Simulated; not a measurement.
Method: DFT PBE, scalar-relativistic, plane waves, PAW, and for the lanthanide a 4f-in-core norm-conserving potential. Settings: cutoff 660 eV, Γ-centred meshes spaced at most about 0.3 Å⁻¹, and about 0.25 Å⁻¹ or finer for metals (2π included), Gaussian smearing. No spin polarisation.

Temperature and zero-point effects are left out.

Question: Order these relaxed structures of PrZn by energy, lowest first, with the energy over the lowest of them.
A. Space group Fm-3m (No. 225), cubic, a = 6.198 Å. Around Pr lie 6 Zn at 3.10 Å and 12 Pr at 4.38 Å; Zn is surrounded by 6 Pr at 3.10 Å.
B. Space group F-43m (No. 216), cubic, a = 6.705 Å. Around Pr lie 4 Zn at 2.90 Å; Zn has 4 Pr at 2.90 Å.
C. Space group Pm-3m (No. 221), cubic, a = 3.705 Å. Pr is surrounded by 8 Zn at 3.21 Å and 6 Pr at 3.71 Å; Zn has 8 Pr at 3.21 Å and 6 Zn at 3.71 Å.
D. Space group P-6m2 (No. 187), hexagonal, a = 3.680 Å, c = 4.696 Å. Pr has 6 Zn at 3.17 Å and 6 Pr at 3.68 Å; around Zn lie 6 Pr at 3.17 Å and 6 Zn at 3.68 Å.

Answer: C (0 meV/atom), D (272 meV/atom), A (307 meV/atom), B (875 meV/atom). Forms: C caesium chloride type, Pm-3m; D tungsten carbide type, P-6m2; A rock salt type, Fm-3m; B zinc blende type, F-43m. Counting all near atoms (those within 1.25 times the shortest distance at each site; a plus sign parts nearer from farther groups): C has Pr 8+6, Zn 8+6; D has Pr 6+6, Zn 6+6; A has Pr 6, Zn 6; B has Pr 4, Zn 4. Origin: A, B and D, invented; C, invented, matching a COD cell. Shaken at random and relaxed again, C came back.

Cells without such a test can be saddle points. Some types were kept out of the candidates beforehand, so the set may lack a known form.

The lanthanide is trivalent by construction, without f bands, f moments or other valences.
